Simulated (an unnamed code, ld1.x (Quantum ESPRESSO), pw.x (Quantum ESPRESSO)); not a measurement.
## hydrogen: does the ultrasoft potential hold in the solid?

| Property | Result |
| --- | --- |
| Element | H (Z = 1) |
| Generator | ld1.x (Quantum ESPRESSO) 7.5 |
| Type | ultrasoft |
| Functional | LDA (PW92) |
| Relativity | scalar-relativistic |
| Frozen core | none |
| Valence charge | 1 |
| Reference configuration | 1s1 |
| Partial waves | 1s (bound): rcut 1.30, rcutus 1.65 bohr; 1s channel at 0.4 Ry: rcut 1.30, rcutus 1.65 bohr; 2p channel at 0.15 Ry: rcut 1.00, rcutus 1.30 bohr |
| Local potential | all-electron potential smoothed inside 1.55 bohr (lloc = -1) |
| Core correction | none |
| Augmentation charge | PSQ, inside the norm-conserving radii |

Atomic tests: cutoffs needed: 10 Ry and 15 Ry (the cutoffs (Ry, on a coarse ladder) from which the occupation-weighted sum of valence levels, in a spherical-Bessel basis at the reference potential, stays within 10 and 1 mRy of its value at 400 Ry); ghost test: no extra level below or beside the all-electron valence levels (s, p, d, f tested) (spherical-Bessel basis up to 400 Ry, 20 bohr box); configuration tests: test run stopped at test 1 of 3 (negative rho).

Crystal test: bcc H in pw.x 7.5, no spin, 18³ k-points, Fermi–Dirac smearing 0.01 Ry, cutoffs 40/400 Ry. The reference is all-electron LAPW (unnamed code) with the same functional, mesh and smearing; V0 and B0 come from Birch–Murnaghan fits to the pressures at five volumes. Errors are pseudo minus all-electron; Δ is the rms difference of the E(V) curves that follow from these fits, minima aligned, over ±6 % about the mean V0. Mesh and smearing are coarse, so the numbers serve the comparison and aren't converged zero-temperature values; the lattice is a test structure that the element need not adopt.

All-electron: a0 = 1.799 Å (V0 = 2.91 Å³/atom), B0 = 114.6 GPa.

How far does the potential miss the all-electron equation of state?

mean pressure error (GPa): -2.25; a0 (Å): 1.786; a0 error (%): -0.70; B0 error (%): +1.1; Δ (meV/atom): 1.5. The largest radius (1.65 bohr) exceeds half the bond length (1.48 bohr), so the spheres overlap, which is one possible source of error among others. This is a poor potential for the solid. Atomic configuration tests: test run stopped at test 1 of 3 (negative rho).

```
V (Å³/atom)  P all-electron (GPa)  P pseudo (GPa)
      2.825                  3.54            0.98
      2.900                  0.40           -1.99
      2.974                 -2.42           -4.65
      3.048                 -4.95           -7.04
      3.123                 -7.22           -9.18
```

At the middle volume, how do free energy and pressure move when the wave cutoff is lowered (ecutrho held at 400 Ry)?

```tsv
cutoff (Ry)	shift of F (meV/atom)	shift of P (GPa)
18	+44.5	+1.58
24	+13.7	-1.04
32	+2.7	-0.56
```

The 8 pw.x runs together took about 30 s on one core of a shared server CPU.
